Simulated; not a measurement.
# Si2Hg6O7: a short molecular-dynamics run, part 2 of 2

A trajectory of Si2Hg6O7, a randomly packed cell with 15 atoms that was not relaxed first: 60 steps of 0.5 fs under a Langevin thermostat at 900 K.

DFT PBEsol, plane waves, PAW, scalar-relativistic, no spin polarisation. Earlier steps stand in the parts before.

**4. The trajectory**

One step in 4; energies are changes from step 0; msd is the mean square displacement from the start, the centre of mass held:

```
time (fs)  T (K)  potential energy change (meV/atom)  msd O (Å²)  msd Si (Å²)  msd Hg (Å²)
      0.0    840                                 0.0       0.000        0.000        0.000
      2.0    876                                -5.3       0.001        0.000        0.000
      4.0    935                               -13.9       0.003        0.001        0.000
      6.0   1031                               -26.5       0.006        0.004        0.000
      8.0   1102                               -42.7       0.011        0.007        0.000
     10.0   1306                               -63.7       0.017        0.012        0.001
     12.0   1390                               -89.9       0.026        0.019        0.001
     14.0   1675                              -122.3       0.037        0.028        0.002
     16.0   1995                              -161.9       0.052        0.041        0.002
     18.0   2376                              -207.0       0.071        0.058        0.003
     20.0   2587                              -258.4       0.095        0.080        0.003
     22.0   2804                              -314.0       0.123        0.107        0.004
     24.0   3259                              -371.5       0.156        0.142        0.004
     26.0   3583                              -425.5       0.195        0.185        0.005
     28.0   3663                              -463.6       0.240        0.239        0.006
     30.0   3520                              -465.4       0.289        0.301        0.007
```

time (fs), T (K) and a bar:
```
      0.0        840 
      1.5        856 
      2.5        897 #
      4.0        935 #
      5.0       1003 ##
      6.5        992 ##
      8.0       1102 ###
      9.0       1195 ####
     10.5       1331 #####
     11.5       1352 #####
     13.0       1532 #######
     14.5       1755 ##########
     15.5       1922 ###########
     17.0       2159 ##############
     18.5       2389 ################
     19.5       2507 ##################
     21.0       2690 ###################
     22.0       2804 #####################
     23.5       3162 ########################
     25.0       3433 ###########################
     26.0       3583 #############################
     27.5       3688 ##############################
     28.5       3649 ##############################
     30.0       3520 ############################
```

Bonds that form or break, judged by distance (formed within 1.15 times the sum of covalent radii and held on average over 10 fs, broken when stretched by half; pairs already stretched at the start don't count as bonds):

```csv
time (fs),bond,event
21.0,Si8–O13,forms
23.0,Si8–O14,forms
```

Pair distribution over the second half of the run:

| r (Å) | g O–O | g Hg–O |
| --- | --- | --- |
| 0.68 | 0.00 | 0.00 |
| 0.84 | 0.00 | 0.00 |
| 1.00 | 0.00 | 0.00 |
| 1.16 | 0.00 | 0.00 |
| 1.32 | 0.00 | 0.00 |
| 1.48 | 0.00 | 0.00 |
| 1.64 | 0.00 | 0.00 |
| 1.80 | 0.00 | 0.00 |
| 1.96 | 0.00 | 0.00 |
| 2.12 | 0.00 | 0.32 |
| 2.28 | 0.46 | 1.76 |
| 2.44 | 1.33 | 3.07 |
| 2.60 | 1.26 | 2.13 |
| 2.76 | 1.58 | 1.88 |

First peaks of g(r) (not always the tallest), and, where a minimum follows, the mean number of second-named atoms round a first-named one up to the next minimum:

```
pair  peak (Å)  height  minimum (Å)  neighbours
Hg–O      2.44     3.1            -           -
```

**5. Snapshots as a file**

Positions (Å) and forces (eV/Å):

```xyz
15
Lattice="6.255 -1.066 -1.000 0.160 5.959 0.464 -1.310 -1.197 7.119" Properties=species:S:1:pos:R:3:forces:R:3 pbc="T T T" time_fs=4.5 T=966 dE=-0.2515
Hg    1.624    0.336    0.562    0.400    0.411   -0.717
Hg    4.581    2.078    6.177   -0.675    0.179    0.201
Hg    4.541    0.119   -0.397   -0.341    0.164   -0.282
Hg    0.273    2.358    4.962    0.312    0.012    0.586
Hg    3.009    4.072    2.759   -0.013   -0.565    0.093
Hg    2.712    0.672    4.212    0.472   -0.517   -0.058
Si    0.580    2.555    2.103   -1.372    0.942    0.633
Si    5.715   -0.777    2.116   -0.918   -1.599    2.306
O     3.966    0.931    2.045    0.135   -2.046    0.322
O     2.689    3.416    5.205    1.113   -0.346   -0.600
O     5.170    3.034    1.749    1.422    1.335    0.185
O     1.689    0.963    6.582    0.193   -0.529   -0.545
O     4.942   -0.709    4.398    0.423    0.937   -1.727
O     1.131    4.795    4.761   -0.569    1.251   -1.316
O     2.879    4.260   -0.042   -0.582    0.370    0.920
15
Lattice="6.255 -1.066 -1.000 0.160 5.959 0.464 -1.310 -1.197 7.119" Properties=species:S:1:pos:R:3:forces:R:3 pbc="T T T" time_fs=8.5 T=1125 dE=-0.7100
Hg    1.626    0.356    0.559    0.467    0.413   -0.792
Hg    4.583    2.080    6.180   -0.753    0.222    0.184
Hg    4.536    0.106   -0.399   -0.359    0.159   -0.244
Hg    0.275    2.361    4.958    0.427    0.037    0.683
Hg    3.002    4.072    2.769   -0.035   -0.522    0.130
Hg    2.711    0.671    4.210    0.461   -0.464   -0.093
Si    0.526    2.560    2.100   -1.454    1.083    0.694
Si    5.727   -0.776    2.154   -0.796   -1.827    2.466
O     3.952    0.936    2.092   -0.020   -1.979    0.441
O     2.741    3.394    5.192    1.222   -0.567   -0.562
O     5.208    3.084    1.686    1.463    1.175    0.138
O     1.689    0.944    6.560    0.259   -0.730   -0.598
O     4.971   -0.744    4.386    0.516    0.902   -1.928
O     1.151    4.819    4.739   -0.799    1.468   -1.538
O     2.887    4.310   -0.042   -0.601    0.630    1.019
15
Lattice="6.255 -1.066 -1.000 0.160 5.959 0.464 -1.310 -1.197 7.119" Properties=species:S:1:pos:R:3:forces:R:3 pbc="T T T" time_fs=13.0 T=1532 dE=-1.5755
Hg    1.630    0.378    0.554    0.520    0.407   -0.857
Hg    4.585    2.081    6.184   -0.826    0.286    0.157
Hg    4.531    0.092   -0.398   -0.365    0.153   -0.201
Hg    0.276    2.366    4.952    0.561    0.095    0.781
Hg    2.996    4.072    2.780   -0.066   -0.463    0.182
Hg    2.711    0.670    4.207    0.436   -0.385   -0.106
Si    0.462    2.564    2.094   -1.484    1.222    0.750
Si    5.741   -0.783    2.215   -0.600   -2.191    2.733
O     3.930    0.920    2.150   -0.157   -1.842    0.519
O     2.806    3.373    5.173    1.327   -0.767   -0.542
O     5.270    3.160    1.619    1.390    0.917    0.128
O     1.682    0.913    6.539    0.340   -0.850   -0.642
O     5.014   -0.771    4.357    0.659    0.850   -2.283
O     1.162    4.843    4.688   -1.093    1.738   -1.757
O     2.889    4.368   -0.036   -0.642    0.828    1.138
15
Lattice="6.255 -1.066 -1.000 0.160 5.959 0.464 -1.310 -1.197 7.119" Properties=species:S:1:pos:R:3:forces:R:3 pbc="T T T" time_fs=17.0 T=2159 dE=-2.7546
Hg    1.633    0.398    0.552    0.538    0.416   -0.881
Hg    4.583    2.085    6.186   -0.861    0.333    0.109
Hg    4.526    0.080   -0.396   -0.353    0.161   -0.166
Hg    0.278    2.372    4.947    0.694    0.151    0.847
Hg    2.990    4.073    2.791   -0.107   -0.394    0.223
Hg    2.714    0.670    4.205    0.383   -0.304   -0.063
Si    0.401    2.573    2.087   -1.471    1.326    0.782
Si    5.751   -0.807    2.292   -0.277   -2.514    3.102
O     3.913    0.887    2.207   -0.247   -1.651    0.496
O     2.872    3.362    5.154    1.338   -0.865   -0.557
O     5.336    3.233    1.559    1.256    0.558    0.185
O     1.678    0.889    6.527    0.419   -0.871   -0.680
O     5.067   -0.779    4.313    0.793    0.750   -2.731
O     1.156    4.882    4.621   -1.413    2.008   -1.905
O     2.872    4.438   -0.023   -0.693    0.896    1.237
15
Lattice="6.255 -1.066 -1.000 0.160 5.959 0.464 -1.310 -1.197 7.119" Properties=species:S:1:pos:R:3:forces:R:3 pbc="T T T" time_fs=21.5 T=2721 dE=-4.4999
Hg    1.636    0.419    0.548    0.513    0.456   -0.836
Hg    4.579    2.092    6.190   -0.830    0.350   -0.016
Hg    4.522    0.069   -0.394   -0.298    0.189   -0.116
Hg    0.278    2.378    4.941    0.846    0.239    0.885
Hg    2.984    4.074    2.805   -0.136   -0.325    0.226
Hg    2.717    0.673    4.201    0.304   -0.179    0.065
Si    0.326    2.599    2.086   -1.412    1.448    0.787
Si    5.762   -0.846    2.399    0.214   -2.720    3.383
O     3.902    0.850    2.278   -0.319   -1.377    0.345
O     2.951    3.358    5.124    1.176   -0.840   -0.583
O     5.411    3.325    1.490    1.071    0.041    0.335
O     1.673    0.853    6.504    0.516   -0.776   -0.697
O     5.144   -0.772    4.232    0.834    0.484   -3.131
O     1.143    4.952    4.529   -1.754    2.185   -1.918
O     2.849    4.532   -0.007   -0.726    0.825    1.270
15
Lattice="6.255 -1.066 -1.000 0.160 5.959 0.464 -1.310 -1.197 7.119" Properties=species:S:1:pos:R:3:forces:R:3 pbc="T T T" time_fs=25.5 T=3555 dE=-6.1924
Hg    1.638    0.435    0.547    0.394    0.578   -0.688
Hg    4.576    2.099    6.196   -0.744    0.312   -0.167
Hg    4.519    0.058   -0.392   -0.144    0.255   -0.062
Hg    0.280    2.379    4.933    0.977    0.395    0.863
Hg    2.979    4.074    2.819   -0.107   -0.279    0.191
Hg    2.719    0.677    4.196    0.211   -0.050    0.326
Si    0.250    2.623    2.093   -1.320    1.580    0.765
Si    5.772   -0.895    2.514    0.882   -2.731    2.311
O     3.888    0.806    2.346   -0.345   -1.086    0.063
O     3.022    3.365    5.103    0.924   -0.691   -0.621
O     5.471    3.406    1.444    0.849   -0.409    0.467
O     1.677    0.824    6.473    0.582   -0.590   -0.747
O     5.221   -0.757    4.146    0.328    0.154   -2.184
O     1.115    5.040    4.438   -1.768    2.006   -1.723
O     2.837    4.634    0.021   -0.721    0.556    1.206
15
Lattice="6.255 -1.066 -1.000 0.160 5.959 0.464 -1.310 -1.197 7.119" Properties=species:S:1:pos:R:3:forces:R:3 pbc="T T T" time_fs=30.0 T=3520 dE=-6.9811
Hg    1.642    0.451    0.545    0.023    0.929   -0.328
Hg    4.573    2.104    6.202   -0.592    0.224   -0.371
Hg    4.515    0.045   -0.392    0.149    0.385   -0.017
Hg    0.283    2.380    4.924    1.107    0.687    0.766
Hg    2.975    4.074    2.832    0.010   -0.222    0.162
Hg    2.722    0.679    4.191    0.088    0.090    0.816
Si    0.153    2.656    2.110   -1.235    1.841    0.784
Si    5.784   -0.966    2.658    2.662   -3.026   -5.711
O     3.865    0.749    2.414   -0.313   -0.732   -0.475
O     3.107    3.369    5.065    0.578   -0.425   -0.661
O     5.551    3.487    1.411    0.546   -0.976    0.468
O     1.691    0.788    6.430    0.634   -0.301   -0.862
O     5.304   -0.748    4.033   -2.898    0.908    5.784
O     1.071    5.158    4.345   -0.188    0.726   -1.355
O     2.828    4.756    0.065   -0.570   -0.107    0.999
```

**6. Outcome**

This closing draws on all 2 parts.

```
                             quantity                             value
                               length                60 steps of 0.5 fs
     temperature, first and last step                    840 and 3520 K
             temperature, second half  mean 2929 K, from 1882 to 3688 K
        potential energy, second half      -324 meV/atom from the start
mean square displacement, second half    O 0.144, Si 0.134, Hg 0.004 Å²
```

What this shows: Against a set 900 K the second half averages 2929 K, going from 1882 to 3520 K over that half; the potential energy of that half lies 324 meV/atom under the start, so the atoms have moved to lower-lying arrangements, and the energy set free heats the cell. The bonding pattern changes, first at 21.0 fs: Si8–O13 forms. Over the second half O atoms stand 0.4 Å (root mean square) from where they began, and the farthest move is 0.7 Å. A run of 30 fs with 15 atoms shows the motion but fixes no equilibrium value. The k-mesh is coarse.

Cost: the run behind this (15 atoms in its input) took 16 min of wall time on 2 threads of Arm Neoverse N1, with a peak memory of 0.96 GiB. The command was `dft run input.yaml --threads 2 --pin off --max-ram 2560MiB --backend cpu --events-out ev --progress --plain --runs-dir out`. The host was shared, so the time is rough. The program was a development build.
